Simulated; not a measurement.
# Calculated 39K NMR of the central transition for K2SnH6O6

Cell: a COD entry, ions relaxed with PBE at fixed cell.

Space group R-3:H (No. 148); a = 6.5410, c = 12.8130 Å, γ = 120.00°.

| site | Wyckoff | site symmetry | x | y | z |
| --- | --- | --- | --- | --- | --- |
| K | 6c | 3. | 0.0000 | 0.0000 | 0.2896 |
| Sn | 3a | -3. | 0.0000 | 0.0000 | 0.0000 |
| H | 18f | 1 | 0.7701 | 0.6623 | 0.4711 |
| O | 18f | 1 | 0.8740 | 0.6302 | 0.4265 |

One atom of each set is listed; the run and its k-mesh use a cell of 15 atoms with edges of 5.70, 5.70, 5.70 Å.

The numbers come from a DFT calculation (r2SCAN, plane waves and PAW (field gradients read without the response of the frozen cores, which leaves them typically 4 to 6 % off), scalar-relativistic, 500 eV cutoff, Γ-centred 5×5×5 k-points, Fermi–Dirac smearing 0.02 eV).

39K has I = 3/2 and Q = 60.30 mb (Pyykkö 2018); at 35.2 T its Larmor frequency is ν₀ = 70.0 MHz. Only the quadrupole interaction is simulated: positions count from each site's isotropic chemical shift, and J coupling is left out, as are shift anisotropy and dipolar coupling, which fast spinning averages.

Simulated pattern of one K site (fast magic-angle spinning, Gaussian broadening 0.05 kHz):

(offset (kHz), height): (-1.261, 0), (-1.231, 1), (-1.201, 3), (-1.172, 5), (-1.142, 5), (-1.113, 5), (-1.083, 5), (-1.053, 5), (-1.024, 5), (-0.994, 5), (-0.965, 6), (-0.935, 6), (-0.905, 6), (-0.876, 6), (-0.846, 6), (-0.816, 7), (-0.787, 21), (-0.757, 64), (-0.728, 75), (-0.698, 57), (-0.668, 46), (-0.639, 42), (-0.609, 39), (-0.580, 37), (-0.550, 36), (-0.520, 36), (-0.491, 36), (-0.461, 36), (-0.432, 37), (-0.402, 38), (-0.372, 39), (-0.343, 41), (-0.313, 44), (-0.283, 49), (-0.254, 57), (-0.224, 74), (-0.195, 100), (-0.165, 69), (-0.135, 13), (-0.106, 1)

(1) Which |C_Q| and η does the pattern imply?

Answers

(1) The pattern spans 1.04 kHz before broadening and its centre of gravity is at -0.484 kHz, which fixes P_Q; the places of the horns and steps fix η. That gives P_Q = 1.16 MHz, |C_Q| = 1.16 MHz and η = 0.00. The sign of C_Q can't be read from the pattern.

An axis of threefold or higher order runs through K, so V_zz lies along it and η is zero.

The largest force is 0.4 eV/Å, so the atoms aren't at the calculated equilibrium and relaxing them would move these values. The entry's hydrogen positions were far off; the other atoms hardly move on relaxation.

The run took 16 s of wall time (16 s of CPU time) and 0.91 GiB at its peak, on 1 thread of Intel Xeon 6975P-C (Granite Rapids) (x86_64; 16 cores open to the job, memory cap 3.0 GiB, no GPU), a shared host with a load of 0.4 a core.
